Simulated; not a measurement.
H started in the widest void in orthorhombic Pca2_1 HfO2, 97 atoms, charge +1

These are results of DFT, PBEsol, PAW, plane waves, not measurements.

Command:

```sh
dft run in.yaml --threads 8 --pin off --max-ram 118750MiB --runs-dir r --events-out ev --progress --plain --backend cuda --devices 0, --max-vram 170GiB
```

The input less its lattice and atoms:

```yaml
crystal:
  symmetry: { detect: false }
kpoints:
  mp_grid: { grid: [1, 1, 1], shift: [0.25, 0.25, 0.25] }
hamiltonian:
  xc: pbesol
total_charge: 1
scf:
  occupations: { method: fermi_dirac, width: 0.01 }
relax:
  f_tol: 0.03
  max_steps: 80
  escape_saddle: false
  adjacent_minimum: "off"
output:
  forces: true
  eigenvalues: true
  populations: true
  charged_corrections: { epsilon: 28 }
```

Start:

```xyz
97
Lattice="10.4566 0.0000 0.0000 0.0000 10.0346 0.0000 0.0000 0.0000 10.0831" Properties=species:S:1:pos:R:3 pbc="T T T"
Hf    0.1954    1.3450    1.2549
Hf    0.1744    1.3316    6.3076
Hf    0.1552    6.3202    1.2373
Hf    0.2040    6.3386    6.2881
Hf    5.3854    1.3670    1.2581
Hf    5.3686    1.3831    6.2985
Hf    5.3938    6.3859    1.2389
Hf    5.4153    6.3942    6.3413
Hf    5.0510    3.7057    3.7398
Hf    5.0378    3.6761    8.8178
Hf    5.0538    8.6751    3.7683
Hf    5.0546    8.6761    8.8384
Hf   10.2797    3.6988    3.7362
Hf   10.2673    3.6591    8.8157
Hf   10.2612    8.7163    3.7865
Hf   10.2702    8.7086    8.8063
Hf    2.8113    3.6613    1.2650
Hf    2.7916    3.6338    6.3017
Hf    2.8113    8.6867    1.2559
Hf    2.7331    8.6458    6.2916
Hf    8.0228    3.6721    1.2286
Hf    8.0304    3.7185    6.3107
Hf    8.0098    8.6924    1.2488
Hf    8.0410    8.7043    6.2835
Hf    2.4729    1.3325    3.7481
Hf    2.4439    1.3585    8.8382
Hf    2.4274    6.3756    3.7587
Hf    2.4793    6.3717    8.8305
Hf    7.6765    1.3332    3.7613
Hf    7.6444    1.3354    8.8141
Hf    7.6853    6.3583    3.7155
Hf    7.6688    6.3620    8.7766
O     1.9227    0.3686    0.5604
O     1.8931    0.3568    5.5592
O     1.9450    5.3663    0.5506
O     1.9224    5.4006    5.6047
O     7.1481    0.3633    0.5313
O     7.1645    0.3342    5.5864
O     7.1530    5.3736    0.5532
O     7.1574    5.3981    5.5991
O     3.3435    4.6494    3.0846
O     3.3438    4.6788    8.0830
O     3.3207    9.7048    3.0453
O     3.3108    9.6518    8.1111
O     8.5240    4.6738    3.0765
O     8.5151    4.6835    8.0965
O     8.5484    9.6633    3.0522
O     8.5365    9.7010    8.1248
O     4.5479    4.6488    0.5916
O     4.5232    4.6591    5.6254
O     4.5522    9.6777    0.5730
O     4.5256    9.6519    5.5832
O     9.7865    4.6307    0.5801
O     9.7773    4.6681    5.6088
O     9.7406    9.6399    0.5343
O     9.7657    9.6704    5.6056
O     0.6796    0.3583    3.0700
O     0.7014    0.3711    8.1043
O     0.7016    5.3844    3.0916
O     0.7306    5.3565    8.0998
O     5.9109    0.3369    3.0867
O     5.9268    0.3708    8.1354
O     5.9232    5.3893    3.0814
O     5.9437    5.3630    8.1208
O     4.0150    2.3112    2.5299
O     3.9935    2.3270    7.5586
O     4.0028    7.3287    2.4924
O     4.0223    7.3151    7.5590
O     9.2355    2.2737    2.5082
O     9.2451    2.3264    7.5469
O     9.2244    7.3463    2.5343
O     9.2380    7.3376    7.5681
O     1.4462    2.7228    2.5418
O     1.3990    2.6997    7.5336
O     1.3921    7.7183    2.4897
O     1.3760    7.7372    7.5681
O     6.6171    2.7414    2.5181
O     6.6246    2.7119    7.5437
O     6.6042    7.7046    2.5089
O     6.5960    7.7424    7.5331
O     1.2174    2.7239    5.0676
O     1.2183    2.6955   10.0745
O     1.2220    7.7488    5.0297
O     1.2457    7.7222   10.0394
O     6.4642    2.7631    5.0132
O     6.5001    2.7080    0.0001
O     6.4253    7.7055    5.0461
O     6.4352    7.7261   10.0669
O     3.8218    2.2932    5.0197
O     3.8006    2.3015   10.0766
O     3.8746    7.2941    5.0160
O     3.8146    7.3230    0.0106
O     9.0540    2.3059    5.0619
O     9.0526    2.2802    0.0084
O     9.0681    7.3119    5.0390
O     9.0815    7.3754   10.0829
H     5.2982    1.7837    3.8880
```

Steps:

```
 step  energy less the first (eV)  largest force component (eV/Å)
start                       0.000                           3.639
    1                      -2.039                           2.471
    2                      -3.173                           3.212
    3                      -3.941                           1.129
    4                      -4.219                           0.513
    5                      -4.310                           0.202
    6                      -4.325                           0.158
    7                      -4.332                           0.061
    8                      -4.332                           0.016
```

End:

```xyz
97
Lattice="10.4566 0.0000 0.0000 0.0000 10.0346 0.0000 0.0000 0.0000 10.0831" Properties=species:S:1:pos:R:3 pbc="T T T"
Hf    0.1807    1.3573    1.2452
Hf    0.1795    1.3494    6.3061
Hf    0.1754    6.3839    1.2402
Hf    0.1774    6.3719    6.2983
Hf    5.4050    1.4092    1.1302
Hf    5.4103    1.3404    6.3092
Hf    5.4096    6.3672    1.2306
Hf    5.4100    6.3514    6.3182
Hf    5.0703    3.7036    3.7736
Hf    5.0551    3.7003    8.7842
Hf    5.0092    8.5504    3.8041
Hf    5.0629    8.7038    8.8156
Hf   10.3023    3.6975    3.7794
Hf   10.2965    3.6935    8.8178
Hf   10.2748    8.6956    3.7751
Hf   10.2942    8.7025    8.8152
Hf    2.7884    3.6939    1.2517
Hf    2.7938    3.6725    6.2799
Hf    2.7903    8.7082    1.2544
Hf    2.7911    8.7062    6.2987
Hf    8.0290    3.6955    1.2567
Hf    8.0217    3.6990    6.3024
Hf    8.0183    8.7072    1.2424
Hf    8.0190    8.7072    6.2975
Hf    2.4133    1.3377    3.7765
Hf    2.4421    1.3530    8.8066
Hf    2.4135    6.3472    3.7645
Hf    2.4511    6.3758    8.8113
Hf    7.7461    1.3947    3.8017
Hf    7.6963    1.3634    8.8044
Hf    7.6758    6.3722    3.7703
Hf    7.6904    6.3808    8.8158
O     1.9326    0.3753    0.5621
O     1.9227    0.3662    5.6046
O     1.9328    5.3882    0.5609
O     1.9209    5.3738    5.5895
O     7.1472    0.3881    0.5804
O     7.1654    0.3769    5.6099
O     7.1660    5.4012    0.5692
O     7.1548    5.3801    5.5935
O     3.3010    4.6333    3.0914
O     3.3142    4.6787    8.1011
O     3.3249    9.6638    3.1074
O     3.3147    9.6906    8.1143
O     8.5291    4.6595    3.0936
O     8.5413    4.6735    8.1209
O     8.4800    9.6921    3.0857
O     8.5413    9.6881    8.1241
O     4.5455    4.6631    0.5521
O     4.5523    4.6501    5.6014
O     4.5448    9.6961    0.5647
O     4.5520    9.6669    5.5918
O     9.7742    4.6715    0.5608
O     9.7749    4.6717    5.6009
O     9.7651    9.6880    0.5623
O     9.7663    9.6934    5.5903
O     0.6776    0.3638    3.0774
O     0.6974    0.3737    8.1246
O     0.6845    5.3897    3.0628
O     0.6982    5.3961    8.1261
O     5.8348    0.3951    3.1572
O     5.9233    0.3875    8.1495
O     5.9216    5.3968    3.0689
O     5.9348    5.3957    8.1265
O     4.0499    2.2632    2.5230
O     4.0049    2.3181    7.5519
O     3.9705    7.2777    2.5136
O     4.0111    7.3371    7.5611
O     9.2587    2.3265    2.5306
O     9.2409    2.3206    7.5677
O     9.2156    7.3382    2.5139
O     9.2412    7.3402    7.5605
O     1.4066    2.7167    2.5185
O     1.3979    2.7260    7.5591
O     1.3787    7.7449    2.5175
O     1.3987    7.7426    7.5602
O     6.6307    2.6749    2.5010
O     6.6243    2.7226    7.5472
O     6.5843    7.7734    2.5274
O     6.6259    7.7438    7.5663
O     1.2300    2.7109    5.0395
O     1.2384    2.7261   10.0807
O     1.2234    7.7340    5.0343
O     1.2385    7.7452   10.0805
O     6.4577    2.7060    5.0243
O     6.4767    2.7602   10.0454
O     6.4511    7.7148    5.0546
O     6.4675    7.7475   10.0824
O     3.8552    2.2866    5.0229
O     3.8529    2.3272   10.0644
O     3.8345    7.3015    5.0440
O     3.8503    7.3447   10.0822
O     9.0829    2.3295    5.0530
O     9.0762    2.3183    0.0079
O     9.0636    7.3363    5.0396
O     9.0822    7.3379   10.0788
H     5.0794    0.9616    3.4573
```

The run converged.

Time: 9.8 s of wall time on one NVIDIA GB200 with 8 processor threads, on a host shared with other runs; peak host memory 2 GiB.

How much energy did the relaxation gain, and which atom moved most?

4.33 eV in 8 steps, from a start with small random displacements (neighbours that lie too close to an added atom are first pushed off); atom 97 (H) moved 0.95 Å, the median atom 0.04 Å (drift of the whole cell removed).

The one k point has no symmetry partners, which can distort the end along one axis.
